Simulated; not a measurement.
GeH as a chair-type functionalised monolayer was relaxed with 5 functionals, cell and atoms free, the symmetry of the start kept (meshes: PBE 12×12×1, r2SCAN 6×6×1, PBEsol 6×6×1, LDA 6×6×1, HSE06 6×6×1). The structure was generated, not taken from experiment, and needn't be the ground state; spin polarisation is off.

The LDA result:
```yaml
crystal:
  lattice:
    - [3.96689, 0.00000, 0.00000]
    - [-1.98344, 3.43543, 0.00000]
    - [0.00000, 0.00000, 31.37160]
  atoms:
    - { symbol: Ge, position: [0.33333, 0.66667, 0.33039] }
    - { symbol: Ge, position: [0.66667, 0.33333, 0.30713] }
    - { symbol: H, position: [0.33333, 0.66667, 0.37951] }
    - { symbol: H, position: [0.66667, 0.33333, 0.25800] }
```
Periodic in the plane only; c spans the vacuum.

The sheet's in-plane cell has a = 3.967 Å, b = 3.967 Å (γ = 120.0°), and its outermost atoms lie 3.81 Å apart along the normal. Ge has 1 H at 1.54 Å and 3 Ge at 2.40 Å; H has 1 Ge at 1.54 Å.

**Question.** How does the cell change with HSE06?

**Answer.** a = 4.026 Å; the area differs by +3.0 % from LDA's. Around Ge lie 1 H at 1.54 Å and 3 Ge at 2.44 Å; around H lie 1 Ge at 1.54 Å.

**Question.** How does the cell change with r2SCAN?

**Answer.** a = 4.012 Å; the area differs by +2.3 % from LDA's. Ge is surrounded by 1 H at 1.53 Å and 3 Ge at 2.43 Å; H is surrounded by 1 Ge at 1.53 Å.

**Question.** Held at the r2SCAN cell, what mean stress do LDA and PBE find, and does its sign point to their own minimum?

**Answer.** Yes. LDA -0.84 N/m, and its relaxed area is -2.2 % from r2SCAN's; PBE +1.03 N/m, and its relaxed area is +2.9 % from r2SCAN's. Compression counts positive, so a positive stress asks for a larger cell.

Timing: 7 timed runs behind this (inputs of 4 atoms) needed 5.4 s to 2.7 min of wall time each (median 35 s), on 2 threads of AMD EPYC 7R13 (Zen 3), plus one NVIDIA H100 GPU for 5 of the runs. Among them: LDA single point, 5.4 s on 2 threads; PBEsol relaxation, 23 s on one NVIDIA H100 GPU, with 2 threads; r2SCAN relaxation, 39 s on one NVIDIA H100 GPU, with 2 threads; HSE06 relaxation, 2.7 min on one NVIDIA H100 GPU, with 2 threads. This isn't a like-for-like benchmark. The hosts were shared, and the program was a development build.
